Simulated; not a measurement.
Level of theory: DFT PBE, scalar-relativistic, plane waves, PAW. All cells share a 420 eV cutoff and Γ-centred k meshes spaced at most about 0.3 Å⁻¹ (about 0.25 or finer for metals, 2π included). No spin polarisation in the final relaxations.

All energies are static (0 K, no zero-point motion).

Two forms of LaF4 were relaxed alike.

1.

Space group Fmmm (No. 69). a = 4.237 Å, b = 7.141 Å, c = 10.029 Å, α = 90.00°, β = 90.00°, γ = 90.00°
| atom | site | symmetry | x | y | z |
| --- | --- | --- | --- | --- | --- |
| La | 4b | mmm | 0.5000 | 0.0000 | 0.0000 |
| F | 8c | 2/m.. | 0.0000 | 0.7500 | 0.2500 |
| F | 8h | m2m | 0.5000 | 0.3360 | 0.0000 |

2.

Space group I4/mmm (No. 139). a = 4.677 Å, b = 4.677 Å, c = 6.650 Å, α = 90.00°, β = 90.00°, γ = 90.00°
```csv
atom,site,symmetry,x,y,z
La,2a,4/mmm,0.0000,0.0000,0.0000
F,4d,-4m2,0.0000,0.5000,0.2500
F,4e,4mm,0.0000,0.0000,0.3310
```

Problem. Which form is favoured at zero pressure, and by what margin per atom?

Solution. Cell 1 is lower, by 223 meV/atom. Cell 1 has space group Fmmm (No. 69), 15.2 Å³/atom and no gap on its mesh; cell 2 has space group I4/mmm (No. 139), 14.5 Å³/atom and no gap. Counting F atoms around La (those within 1.25 times the shortest such distance or 1.15 times the sum of covalent radii; a plus sign parts nearer from farther groups), cell 1 has La 6 and cell 2 has La 2+8. The lower one is the more open, so pressure narrows the difference. Both come from invented guesses. A third cell relaxed alike, in Im-3m, lies 170 meV/atom below the lower of the two.

In Fmmm, I4/mmm an odd number of electrons in the primitive cell allows no gap without spin; a larger cell or a magnetic state could open one. A magnetic state wasn't ruled out in cells without spin, among them I4/mmm. Cells relaxed within their symmetry can be saddle points.

Timing: 3 of the runs behind this (PBE cell relaxation; inputs of 5 atoms) needed 14 s to 3.2 min of wall time each, on one thread of Arm Neoverse V2. Launch command: `dft run input.yaml --threads 1 --pin off --max-ram 2560MiB --backend cpu --events-out ev --progress --plain --runs-dir out`. The hosts were shared, and the program was a development build.
